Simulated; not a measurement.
# Single point on ZrF2

Cell: artificial ZrF2 built from the CdI2 structure and then distorted, one atom being moved towards a neighbour.

Level of theory: PBE (plane waves with cell-specific all-electron datasets, no frozen core, scalar-relativistic, cores by Dirac's equation, point nucleus). Brillouin zone: 3×3×2 (shift 0.0, 0.0, 0.5 mesh steps), Fermi–Dirac smearing of 0.15 eV; a denser mesh would shift the values. In metals such a mesh can move stress, forces and moments by their own size. No spin polarisation. Holes or spare electrons on the non-metal atoms can carry spin, which this run forbids. Atoms are numbered as listed.

Lattice vectors (Å):
```
 3.2824 -0.0307 -0.0104
-1.6678  2.7571 -0.0142
-0.0171 -0.0367  5.1537
```

| atom | x | y | z (fractional) |
| --- | --- | --- | --- |
| Zr1 | 0.2505 | 0.6835 | 0.3978 |
| F2 | 0.5736 | 0.3695 | 0.6580 |
| F3 | 0.9510 | 0.0885 | 0.1752 |

Forces in eV/Å:
```
Zr1  -0.394  2.335  2.597
F2    0.142 -0.063  0.835
F3    0.252 -2.272 -3.432
```

Stress (GPa; xx, yy, zz, yz, xz, xy; compression positive): -4.89, 6.69, 18.25, 8.67, -0.39, -1.42.

```
Pressure      : 6.69 GPa
Largest force : 4.124 eV/Å
```
